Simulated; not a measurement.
**Cl started on an O site in monoclinic HfO2, 96 atoms, charge 0**

Method: DFT, PBEsol, PAW, plane waves.

Command:

```sh
dft run in.yaml --threads 8 --pin off --max-ram 118750MiB --runs-dir r --events-out ev --progress --plain --backend cuda --devices 0, --max-vram 170GiB
```

The input less its lattice and atoms (starting moments on atoms near the defect: 1 μB in all):

```yaml
crystal:
  symmetry: { detect: false }
kpoints:
  mp_grid: { grid: [1, 1, 1], shift: [0.25, 0.25, 0.25] }
hamiltonian:
  xc: pbesol
magnetization:
  spin_polarized: true
scf:
  occupations: { method: fermi_dirac, width: 0.01 }
relax:
  f_tol: 0.03
  max_steps: 80
  escape_saddle: false
  adjacent_minimum: "off"
output:
  forces: true
  eigenvalues: true
  populations: true
```

Start:

```xyz
96
Lattice="10.1920 0.0000 -0.0281 0.0000 10.3531 0.0000 -1.7307 0.0000 10.3983" Properties=species:S:1:pos:R:3 pbc="T T T"
Hf    1.2236    0.2856    1.0591
Hf    0.3518    0.2101    6.2683
Hf    1.2321    5.3727    1.0699
Hf    0.3786    5.3905    6.2777
Hf    6.3472    0.2219    1.0350
Hf    5.4948    0.2126    6.2634
Hf    6.3052    5.3607    1.0661
Hf    5.4538    5.3820    6.2614
Hf    3.4058    2.8226    1.4997
Hf    2.5740    2.8336    6.7213
Hf    3.4884    7.9948    1.4990
Hf    2.5433    7.9978    6.7211
Hf    8.5368    2.7723    1.4958
Hf    7.6414    2.8262    6.6666
Hf    8.5360    7.9412    1.5094
Hf    7.6759    7.9735    6.6870
Hf    3.0035    4.9470    4.1164
Hf    2.1511    4.9619    9.2926
Hf    2.9757   10.1352    4.0424
Hf    2.1474   10.0978    9.3115
Hf    8.0963    4.9873    4.0987
Hf    7.2380    4.9481    9.3135
Hf    8.0790   10.1393    4.1033
Hf    7.2254   10.1220    9.2763
Hf    0.7646    2.3644    3.6961
Hf   -0.0537    2.4034    8.8560
Hf    0.8141    7.5319    3.7055
Hf   -0.0560    7.5450    8.8748
Hf    5.8935    2.3565    3.6411
Hf    5.0287    2.3624    8.8760
Hf    5.9111    7.5319    3.6337
Hf    5.0008    7.5453    8.8988
O     0.0769    1.7350    1.7643
O    -0.7846    1.7145    6.9796
O     0.0874    6.9210    1.8055
O    -0.8104    6.9258    6.9524
O     5.1589    1.7038    1.7843
O     4.2679    1.7357    6.9392
O     5.1660    6.9260    1.7435
O     4.2767    6.9101    6.9502
O     4.6076    4.3489    0.8277
O     3.6938    4.3373    6.0020
O     4.5849    9.4893    0.8141
O     3.7306    9.5142    6.0374
O     9.6892    4.3398    0.7870
O     8.8308    4.3383    5.9838
O     9.6713    9.5198    0.7776
O     8.8133    9.5063    5.9677
O     4.1600    3.4611    3.4176
O     3.2850    3.4829    8.6414
O     4.2008    8.6091    3.4044
O     3.2817    8.5919    8.6092
O     9.2676    3.4263    3.3785
O     8.3993    3.4334    8.6181
O     9.2628    8.6336    3.3748
O     8.3975    8.6014    8.6131
O    -0.3512    0.8333    4.3682
O    -1.2054    0.8458    9.6021
O    -0.3324    6.0178    4.3713
O    -1.2449    6.0224    9.5530
O     4.7311    0.8171    4.3601
O     3.8905    0.8241    9.5706
O     4.7134    6.0158    4.3780
O     3.8708    5.9803    9.5670
O     1.8659    3.9019    2.4628
O     0.9965    3.9198    7.6843
O     1.8345    9.0815    2.4997
O     0.9854    9.0958    7.6736
O     6.9711    3.9280    2.4825
O     6.0874    3.9485    7.6800
O     6.9462    9.0811    2.4839
O     6.0991    9.1013    7.6390
O     2.7704    1.3542    0.0755
O     1.9368    1.3203    5.2831
O     2.7894    6.4636    0.0741
O     7.9118    1.3448    0.0630
O     6.9994    1.3044    5.3091
O     7.8982    6.5457    0.0507
O     7.0805    6.5338    5.3057
O     2.3476    1.2453    2.6994
O     1.4806    1.2259    7.9067
O     2.3758    6.4324    2.6659
O     1.4865    6.3850    7.8772
O     7.4585    1.2618    2.7006
O     6.6034    1.2603    7.8932
O     7.4495    6.4381    2.6504
O     6.5899    6.4279    7.8683
O     1.4340    3.8562    5.0688
O     0.5606    3.8111   10.2852
O     1.4390    9.0177    5.0782
O     0.5945    8.9901   10.2807
O     6.5482    3.8300    5.0611
O     5.6751    3.8355   10.2766
O     6.5538    8.9972    5.0635
O     5.6784    9.0064   10.2742
Cl    1.9427    6.5028    5.2830
```

Steps:

| step | energy less the first (eV) | largest force component (eV/Å) |
| --- | --- | --- |
| start | 0.000 | 5.514 |
| 1 | -3.582 | 1.155 |
| 2 | -4.109 | 0.460 |
| 3 | -4.180 | 0.142 |
| 4 | -4.183 | 0.089 |
| 5 | -4.185 | 0.028 |

End:

```
Hf O Cl
1.0
    10.19203    0.00000   -0.02812
     0.00000   10.35305    0.00000
    -1.73065    0.00000   10.39827
Hf O Cl
32 63 1
Direct
  0.13623 0.02009 0.10455
  0.13785 0.02216 0.60355
  0.13907 0.51911 0.10235
  0.12959 0.52033 0.60842
  0.63884 0.01982 0.10337
  0.64050 0.02324 0.60449
  0.63745 0.52017 0.10396
  0.63769 0.52192 0.60203
  0.36288 0.26595 0.13943
  0.36057 0.27271 0.64334
  0.36147 0.76955 0.14698
  0.37078 0.79154 0.66755
  0.86129 0.27128 0.14455
  0.85850 0.27091 0.64570
  0.85710 0.77110 0.14351
  0.85957 0.77196 0.64742
  0.36988 0.46010 0.38025
  0.35994 0.48029 0.89372
  0.36106 0.97781 0.39639
  0.35836 0.98335 0.90166
  0.86118 0.47886 0.39498
  0.86058 0.47739 0.89502
  0.86034 0.97807 0.39723
  0.86060 0.97974 0.89592
  0.13786 0.22693 0.35327
  0.13659 0.22918 0.85143
  0.12976 0.73402 0.34478
  0.13670 0.72892 0.85709
  0.64475 0.22371 0.35309
  0.63648 0.22931 0.85308
  0.63863 0.72772 0.35423
  0.64265 0.72614 0.85612
  0.03485 0.16847 0.16966
  0.03437 0.17082 0.66802
  0.03304 0.66932 0.16690
  0.03222 0.66920 0.67409
  0.53987 0.16869 0.16628
  0.53598 0.17009 0.66925
  0.53681 0.67030 0.16841
  0.53758 0.67101 0.67398
  0.46227 0.41971 0.08047
  0.46775 0.41307 0.57127
  0.46176 0.92212 0.08499
  0.46481 0.92599 0.58323
  0.96376 0.41818 0.07933
  0.96010 0.42012 0.58113
  0.96206 0.91961 0.08115
  0.96402 0.91841 0.58017
  0.46793 0.31681 0.32361
  0.46337 0.33343 0.82706
  0.46190 0.82577 0.33321
  0.46920 0.83484 0.84298
  0.96478 0.33140 0.32937
  0.96248 0.33065 0.82877
  0.95993 0.83095 0.32767
  0.96181 0.83104 0.83190
  0.03470 0.08021 0.41963
  0.03544 0.08058 0.91976
  0.03991 0.58078 0.42197
  0.03541 0.57918 0.92053
  0.53849 0.07759 0.41829
  0.53397 0.08242 0.92048
  0.54172 0.57140 0.41201
  0.53575 0.58079 0.92055
  0.22584 0.37137 0.23324
  0.22101 0.37910 0.73795
  0.22223 0.87740 0.24087
  0.22098 0.88421 0.74856
  0.72414 0.37807 0.23929
  0.72139 0.38005 0.73888
  0.72154 0.87805 0.24036
  0.72180 0.88035 0.74130
  0.27368 0.12811 0.00863
  0.27623 0.12993 0.50876
  0.27591 0.62877 0.01012
  0.77557 0.12915 0.00891
  0.77876 0.12744 0.50952
  0.77607 0.62794 0.00970
  0.77763 0.62903 0.50952
  0.27649 0.11749 0.25828
  0.27566 0.12283 0.75966
  0.27419 0.61444 0.25568
  0.27400 0.62368 0.76336
  0.77916 0.11859 0.25890
  0.77624 0.12191 0.75979
  0.77725 0.62041 0.25892
  0.77770 0.62038 0.76096
  0.22600 0.37134 0.48393
  0.22323 0.37043 0.98669
  0.22267 0.87568 0.49218
  0.22209 0.87033 0.99438
  0.72474 0.36821 0.48812
  0.72227 0.37118 0.98948
  0.72279 0.87025 0.49074
  0.72320 0.87040 0.99080
  0.30593 0.63255 0.50943
```

Self-consistency was reached.

Time: 10 s of wall time on one NVIDIA GB200 with 8 processor threads, on a host shared with other runs; peak host memory 2.2 GiB.

(1) How much energy did the relaxation gain, and which atom moved most?

The moment started at 1 μB and ended at 1.0 μB; no other spin state is shown. The one k point has no symmetry partners, which can distort the end along one axis.

Answers

(1) 4.19 eV in 5 steps, from a start with small random displacements; atom 12 (Hf) moved 0.30 Å, the median atom 0.04 Å (drift of the whole cell removed).
